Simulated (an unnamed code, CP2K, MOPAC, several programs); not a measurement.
Energy against volume for BaS in the CsCl structure, at fixed shape and fractional coordinates, computed by several methods (PBE and r2SCAN, where shown, with plane waves in the unnamed code); the cell shown is that of r2SCAN. It is cubic, Pm-3m (No. 221); conventional cell a = 3.834 Å, 28.17 Å³ an atom. Ba is surrounded by 8 S at 3.32 Å; S is surrounded by 8 Ba at 3.32 Å. The cell comes from a prototype generator: it can be a known phase or a hypothetical one. Spin polarisation is off. Energies count from each curve's lowest point; fits are third-order Birch-Murnaghan.

Space group Pm-3m (No. 221). a = 3.834 Å, b = 3.834 Å, c = 3.834 Å, α = 90.00°, β = 90.00°, γ = 90.00°
```csv
atom,site,symmetry,x,y,z
Ba,1a,m-3m,0.0000,0.0000,0.0000
S,1b,m-3m,0.5000,0.5000,0.5000
```

Question: PBE/DZVP (CP2K), on the shape of the cell shown, gives
```tsv
V (Å³/atom)	E (meV/atom)
24.793	118.31
26.483	36.76
28.174	1.48
29.864	0.00
31.555	23.31
```
What equilibrium volume and bulk modulus follow?

Answer: V₀ = 29.09 Å³ an atom and B₀ = 46 GPa.

light PBE (260 eV, its own mesh), on the shape of the cell shown:
```csv
V (Å³/atom),E (meV/atom)
25.920,39.39
27.047,11.30
28.174,0.00
29.301,4.46
30.428,17.97
31.555,40.57
```
The points scatter about a smooth fit, as a low cutoff and a light mesh can make them, so no fit is quoted.

PBE, on the shape of its own relaxed cell:
```csv
V (Å³/atom),E (meV/atom)
26.642,16.11
27.492,3.81
28.343,0.00
29.193,3.43
30.043,13.03
```
V₀ = 28.34 Å³ an atom and B₀ = 45 GPa.

PBE/SZV (CP2K), on the shape of the cell shown:

| V (Å³/atom) | E (meV/atom) |
| --- | --- |
| 24.793 | 686.12 |
| 26.483 | 437.36 |
| 28.174 | 250.54 |
| 29.864 | 109.68 |
| 31.555 | 0.00 |

The lowest point is an end point, so the minimum isn't bracketed.

PM7 (MOPAC), on the shape of the cell shown, as a cluster of 54 atoms at the zone centre:
```
V (Å³/atom)  E (meV/atom)
     24.793        252.09
     26.483         97.15
     28.174          3.48
     29.864          0.00
     31.555         59.15
```
This method gives a far smaller gap than DFT in a full basis, or none.
The points scatter about a smooth fit, so no fit is quoted.

Spin-orbit coupling is left out.

Wall-clock times, where recorded: PBE single point in the unnamed code (11 runs, 2 atoms), 0.34 to 0.74 s each on 2 threads. They ran on Arm Neoverse V1. Each time covers all that its run computed. The hosts were shared with other jobs. The unnamed code was a development build.
